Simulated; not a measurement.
# Si3O: phonons across the zone

All numbers below come from DFT PBEsol, scalar-relativistic, plane waves, PAW. Cutoff 420 eV, 12×12×12 k-points (Γ-centred), Fermi-Dirac smearing of 0.15 eV. No spin polarisation. Phonons by linear response, acoustic sum rule imposed.

Equilibrium structure at this level:
```
CELL_PARAMETERS angstrom
2.74157 1.58285 3.84198
-2.74157 1.58285 3.84198
0.00000 -3.16569 3.84198
ATOMIC_POSITIONS crystal
Si 0.02283 0.47717 0.75000
Si 0.75000 0.02283 0.47717
Si 0.47717 0.75000 0.02283
Si 0.97717 0.52283 0.25000
Si 0.25000 0.97717 0.52283
Si 0.52283 0.25000 0.97717
O 0.50000 0.50000 0.50000
O 0.00000 0.00000 0.00000
```

Its imaginary modes show that this cell, built by swapping an element in a database structure, isn't a minimum of the energy. In a metal, frequencies and elastic constants depend on the k mesh and the smearing, soft modes and shear constants most. Spin polarisation was left out, and a magnetic state may lie lower. A semilocal functional can close a gap that the real compound has.

Force constants from linear response on a 3×3×3 q mesh.

Path: Γ–T–H2 | H0–L–Γ–S0 | S2–F–Γ. Distance along the path (Å⁻¹), then the branches (cm⁻¹, negative for imaginary):
```
0.000  -467 -467 -349 -349 -225 -181 -138 -138 0 0 0 16 16 144 144 209 209 213 216 232 254 356 356 361
0.204  -464 -464 -360 -360 -246 -240 -137 -137 -54 -54 66 66 80 155 155 207 207 213 228 234 256 352 352 354
0.409  -456 -456 -387 -387 -311 -287 -128 -128 -63 -63 87 87 155 179 179 210 210 212 229 249 265 337 338 338
0.613  -446 -446 -414 -414 -337 -316 -109 -109 -71 -71 115 115 174 174 211 219 219 240 240 263 279 313 313 314
0.818  -433 -433 -433 -433 -332 -332 -86 -86 -86 -86 148 148 148 148 214 214 257 257 279 279 279 279 292 292
0.944  -446 -446 -427 -427 -325 -325 -88 -88 -80 -80 133 133 158 158 214 214 251 251 270 270 283 283 298 298
1.070  -458 -458 -430 -430 -313 -313 -92 -92 -69 -69 114 114 163 163 211 211 240 240 260 260 286 286 309 309
1.196  -462 -462 -439 -439 -304 -304 -98 -98 -64 -64 99 99 167 167 200 200 233 233 251 251 286 286 320 320
1.322  -466 -466 -446 -446 -295 -295 -107 -107 -71 -71 91 91 165 165 188 188 228 228 249 249 286 286 330 330
1.403  -474 -474 -441 -441 -289 -289 -114 -114 -75 -75 87 87 158 158 185 185 224 224 250 250 284 284 336 336
1.563  -490 -490 -427 -427 -274 -274 -122 -122 -79 -79 77 77 136 136 187 187 217 217 255 255 281 281 348 348
1.723  -492 -492 -422 -422 -261 -261 -120 -120 -81 -81 70 70 124 124 183 183 213 213 256 256 278 278 357 357
1.883  -483 -483 -426 -426 -257 -257 -118 -118 -80 -80 67 67 136 136 172 172 211 211 251 251 279 279 362 362
2.053  -486 -472 -440 -413 -255 -255 -120 -111 -93 -64 58 75 130 150 157 177 199 214 245 259 266 292 361 363
2.232  -472 -456 -454 -382 -248 -242 -116 -107 -90 -9 45 88 98 141 159 164 188 214 236 253 273 319 358 364
2.411  -466 -456 -412 -360 -237 -220 -132 -84 -68 -55 33 59 112 128 143 160 197 221 221 255 265 342 356 362
2.590  -467 -466 -358 -350 -227 -189 -138 -127 -43 -30 13 32 56 144 147 185 207 216 230 234 255 355 356 360
2.791  -467 -465 -362 -352 -227 -192 -137 -120 -50 -35 -9 52 56 145 146 175 205 216 229 241 255 355 356 360
3.014  -466 -450 -436 -376 -240 -218 -124 -91 -70 -41 63 76 100 118 147 160 186 215 222 252 277 347 350 360
3.238  -495 -474 -433 -405 -254 -240 -121 -106 -76 -72 -22 104 119 140 148 177 205 216 231 244 280 331 338 361
3.461  -493 -486 -440 -416 -283 -266 -132 -109 -83 -76 77 81 120 155 159 212 221 227 236 255 261 312 325 359
3.573  -501 -462 -451 -416 -300 -278 -125 -110 -80 -75 59 94 129 161 164 206 230 232 237 243 279 300 319 358
3.636  -506 -458 -445 -416 -307 -284 -122 -111 -83 -56 52 95 140 160 167 202 218 233 242 247 288 293 315 357
3.699  -509 -463 -431 -415 -312 -288 -120 -113 -86 14 46 96 151 156 168 198 203 236 245 253 285 295 312 357
3.762  -511 -467 -421 -415 -315 -290 -119 -114 -89 42 54 100 150 162 170 189 196 237 248 260 278 300 309 356
3.825  -512 -468 -417 -415 -316 -291 -118 -115 -90 41 62 103 147 168 170 181 195 238 248 264 274 303 307 356
4.039  -492 -454 -425 -423 -307 -286 -116 -110 -82 -24 76 98 146 161 165 174 200 219 240 254 289 312 319 357
4.254  -451 -449 -427 -413 -275 -267 -116 -115 -63 -52 78 90 129 140 161 168 188 214 229 250 285 334 338 359
4.468  -463 -461 -374 -369 -239 -222 -132 -119 -61 -39 48 61 86 146 155 167 196 218 226 255 257 351 352 359
4.682  -467 -467 -349 -349 -225 -181 -138 -138 0 0 0 16 16 144 144 209 209 213 216 232 254 356 356 361
```

Whether Si3O exists in this form wasn't checked.

Cost: 1 run of about 2.4 core-hours, on Intel Xeon 6975P-C (Granite Rapids) (shared hosts).